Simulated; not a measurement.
# La, beta-Sn type: geometry optimisation

Computed with an electronic-structure code, DFT, revPBE, plane waves (420 eV) with PAW, scalar-relativistic. The PAW files were generated under PBE, with cores re-solved for the functional.

k-point mesh 10×10×7, Fermi-Dirac smearing 0.1 eV, no spin polarisation. Cell and atoms relax.

Starting structure:

```yaml
crystal:
  lattice:
    - [-3.3012070246, 3.3012070246, 1.8024590354]
    - [3.3012070246, -3.3012070246, 1.8024590354]
    - [3.3012070246, 3.3012070246, -1.8024590354]
  atoms:
    - { symbol: La, position: [0.0, 0.0, 0.0] }
    - { symbol: La, position: [0.75, 0.25, 0.5] }
hamiltonian:
  xc: revpbe
  pseudopotentials:
    kind: paw
    paw:
      La: "pseudopotentials/La.paw"
basis:
  ecutwfc: 420
  fft_grid_basis: typed
kpoints:
  mp_grid: { grid: [10, 10, 7], shift: [0, 0, 0] }
magnetization:
  spin_polarized: false
scf:
  occupations: { method: fermi_dirac, width: 0.1 }
relax:
  max_steps: 60
  f_tol: 0.01
  cell: {}
```

Problem. What cell does the relaxation end in?

Solution. I4_1/amd with a = 6.346 Å, c = 3.703 Å (c/a = 0.584); 37.29 Å³ per atom against 39.29 at the start (-5.1 %).

Problem. How much energy does the relaxation gain?

Solution. 13.4 meV per atom.

The k-point mesh keeps fewer symmetry operations than the starting structure has, so the cell can leave it.

Run time: the revPBE relaxation behind this (2 atoms in its input) took 33 s of wall time on 2 threads (processor not recorded). The program was a development build.
